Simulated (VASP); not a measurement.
# GaN: gap at zero temperature by random displaced supercells

GaN, F-43m (no. 216), 2 atoms in the cell. LDA, Monte Carlo sampling of harmonic displacements in a supercell; PAW potentials Ga_d, N (LDA set).

Variation: 12 random structures at 0.0 K; Supercell: 3 × 3 × 3; Quantum statistics: yes.

## Input

INCAR.step1:
```
SYSTEM = GaN
  ALGO = Normal
  EDIFF = 1E-8
  EDIFFG = -0.001
  EFERMI = MIDGAP
  ENCUT = 460
  GGA = CA
  IBRION = 2
  ISIF = 3
  ISMEAR = 0
  LASPH = .True.
  LCHARG = .False.
  LREAL = .False.
  LWAVE = .False.
  NELM = 100
  NSW = 60
  PREC = Accurate
  SIGMA = 0.01
```

INCAR.step2:
```
SYSTEM = GaN
  ALGO = Normal
  EDIFF = 1E-7
  EFERMI = MIDGAP
  ENCUT = 460
  GGA = CA
  IBRION = 6
  ISMEAR = 0
  KPAR = 2
  LASPH = .True.
  LCHARG = .False.
  LREAL = .False.
  LWAVE = .False.
  NELM = 100
  NFREE = 2
  NSW = 1
  PHON_LBOSE = .True.
  PHON_LMC = .True.
  PHON_NSTRUCT = 12
  POTIM = 0.015
  PREC = Accurate
  SIGMA = 0.01
  TEBEG = 0.0
```

INCAR.step3:
```
SYSTEM = GaN
  ALGO = Normal
  EDIFF = 1E-6
  EFERMI = MIDGAP
  ENCUT = 460
  GGA = CA
  ISMEAR = 0
  LASPH = .True.
  LCHARG = .False.
  LREAL = Auto
  LWAVE = .False.
  NBANDS = 267
  NCORE = 2
  NELM = 100
  PREC = Normal
  SIGMA = 0.01
```

KPOINTS.step1:
```
k-points
0
Gamma
  11 11 11
```

KPOINTS.step2:
```
Automatic mesh
0
Gamma
  2 2 2
  0 0 0
```

POSCAR.step1:
```
GaN
1.0
    0.0000000000      2.2535006075      2.2535006075
    2.2535006075      0.0000000000      2.2535006075
    2.2535006075      2.2535006075      0.0000000000
Ga N
1 1
Direct
    0.0000000000      0.0000000000      0.0000000000
    0.2500000000      0.2500000000      0.2500000000
```

POSCAR.step2:
```
Ga N
 1.0000000000000000
     0.0000000000000000    6.6900732106571246    6.6900732106571246
     6.6900732106571246    0.0000000000000000    6.6900732106571246
     6.6900732106571246    6.6900732106571246    0.0000000000000000
 Ga  N
  27  27
Direct
  0.0000000000000000  0.0000000000000000 -0.0000000000000000
  0.0000000000000000  0.0000000000000000  0.3333333333333333
  0.0000000000000000  0.0000000000000000  0.6666666666666666
  0.0000000000000000  0.3333333333333333 -0.0000000000000000
  0.0000000000000000  0.3333333333333333  0.3333333333333333
  0.0000000000000000  0.3333333333333333  0.6666666666666666
  0.0000000000000000  0.6666666666666666 -0.0000000000000000
  0.0000000000000000  0.6666666666666666  0.3333333333333333
  0.0000000000000000  0.6666666666666666  0.6666666666666666
  0.3333333333333333  0.0000000000000000 -0.0000000000000000
  0.3333333333333333  0.0000000000000000  0.3333333333333333
  0.3333333333333333  0.0000000000000000  0.6666666666666666
  0.3333333333333333  0.3333333333333333 -0.0000000000000000
  0.3333333333333333  0.3333333333333333  0.3333333333333333
  0.3333333333333333  0.3333333333333333  0.6666666666666666
  0.3333333333333333  0.6666666666666666 -0.0000000000000000
  0.3333333333333334  0.6666666666666666  0.3333333333333333
  0.3333333333333333  0.6666666666666666  0.6666666666666666
  0.6666666666666666  0.0000000000000000 -0.0000000000000000
  0.6666666666666666  0.0000000000000000  0.3333333333333333
  0.6666666666666666  0.0000000000000000  0.6666666666666666
  0.6666666666666666  0.3333333333333333 -0.0000000000000000
  0.6666666666666666  0.3333333333333335  0.3333333333333332
  0.6666666666666666  0.3333333333333333  0.6666666666666666
  0.6666666666666666  0.6666666666666666 -0.0000000000000000
  0.6666666666666666  0.6666666666666666  0.3333333333333333
  0.6666666666666666  0.6666666666666666  0.6666666666666666
  0.0833333333333333  0.0833333333333333  0.0833333333333333
  0.0833333333333334  0.0833333333333334  0.4166666666666666
  0.0833333333333333  0.0833333333333333  0.7500000000000000
  0.0833333333333333  0.4166666666666666  0.0833333333333334
  0.0833333333333334  0.4166666666666666  0.4166666666666666
  0.0833333333333333  0.4166666666666668  0.7500000000000000
  0.0833333333333334  0.7500000000000001  0.0833333333333332
  0.0833333333333332  0.7500000000000000  0.4166666666666668
  0.0833333333333333  0.7500000000000000  0.7500000000000000
  0.4166666666666666  0.0833333333333333  0.0833333333333334
  0.4166666666666666  0.0833333333333334  0.4166666666666666
  0.4166666666666668  0.0833333333333333  0.7500000000000000
  0.4166666666666666  0.4166666666666666  0.0833333333333334
  0.4166666666666666  0.4166666666666666  0.4166666666666666
  0.4166666666666666  0.4166666666666666  0.7500000000000001
  0.4166666666666667  0.7500000000000000  0.0833333333333333
  0.4166666666666666  0.7500000000000001  0.4166666666666666
  0.4166666666666668  0.7500000000000000  0.7500000000000000
  0.7500000000000001  0.0833333333333334  0.0833333333333332
  0.7499999999999999  0.0833333333333332  0.4166666666666669
  0.7500000000000000  0.0833333333333333  0.7500000000000000
  0.7499999999999999  0.4166666666666666  0.0833333333333334
  0.7500000000000001  0.4166666666666666  0.4166666666666666
  0.7500000000000000  0.4166666666666668  0.7500000000000000
  0.7500000000000000  0.7500000000000000  0.0833333333333333
  0.7500000000000000  0.7500000000000000  0.4166666666666668
  0.7500000000000000  0.7500000000000000  0.7500000000000000
```

Commands (each step's output is kept before the next begins; the step before writes the POSCAR.T files):
```
cat potpaw_LDA.64/Ga_d/POTCAR potpaw_LDA.64/N/POTCAR > POTCAR
cp INCAR.step1 INCAR
cp KPOINTS.step1 KPOINTS
cp POSCAR.step1 POSCAR
mpirun -np 8 vasp_std > vasp.out
cp CONTCAR POSCAR
cp INCAR.step2 INCAR
cp KPOINTS.step2 KPOINTS
cp POSCAR.step2 POSCAR
mpirun -np 8 vasp_std > vasp.out
cp INCAR.step3 INCAR
mpirun -np 8 vasp_std > vasp.out
cp POSCAR.T=0.10 POSCAR
mpirun -np 8 vasp_std > vasp.out
cp POSCAR.T=0.1 POSCAR
mpirun -np 8 vasp_std > vasp.out
cp POSCAR.T=0.11 POSCAR
mpirun -np 8 vasp_std > vasp.out
cp POSCAR.T=0.12 POSCAR
mpirun -np 8 vasp_std > vasp.out
cp POSCAR.T=0.2 POSCAR
mpirun -np 8 vasp_std > vasp.out
cp POSCAR.T=0.3 POSCAR
mpirun -np 8 vasp_std > vasp.out
cp POSCAR.T=0.4 POSCAR
mpirun -np 8 vasp_std > vasp.out
cp POSCAR.T=0.5 POSCAR
mpirun -np 8 vasp_std > vasp.out
cp POSCAR.T=0.6 POSCAR
mpirun -np 8 vasp_std > vasp.out
cp POSCAR.T=0.7 POSCAR
mpirun -np 8 vasp_std > vasp.out
cp POSCAR.T=0.8 POSCAR
mpirun -np 8 vasp_std > vasp.out
cp POSCAR.T=0.9 POSCAR
mpirun -np 8 vasp_std > vasp.out
```

## Result

- Mean change of the gap (meV): -73
- Standard error (meV): 4

Gap at the supercell's Gamma point:

| sample | averaged edges (eV) | extreme levels (eV) | change (meV) |
|---|---|---|---|
| 1 | 1.843 | 1.815 | -106.8 |
| 2 | 1.884 | 1.843 | -65.2 |
| 3 | 1.885 | 1.854 | -64.7 |
| 4 | 1.883 | 1.859 | -66.6 |
| 5 | 1.887 | 1.856 | -63.0 |
| 6 | 1.892 | 1.865 | -57.9 |
| 7 | 1.889 | 1.859 | -60.3 |
| 8 | 1.880 | 1.822 | -69.3 |
| 9 | 1.853 | 1.805 | -96.3 |
| 10 | 1.883 | 1.862 | -66.8 |
| 11 | 1.869 | 1.807 | -80.1 |
| 12 | 1.872 | 1.833 | -77.3 |

Limits: The shift is that of supercells of 54 atoms and isn't converged in their size; A dozen random samples leave the standard error given; the gap is that between states which the supercell folds onto Gamma, and can miss the true band edges; in this polar crystal the coupling to long waves, often the larger part of the shift, is missing.

VASP 6.6.1 took 2925 s on 8 cores (Intel Xeon Platinum 8559C (Emerald Rapids)), a shared host.
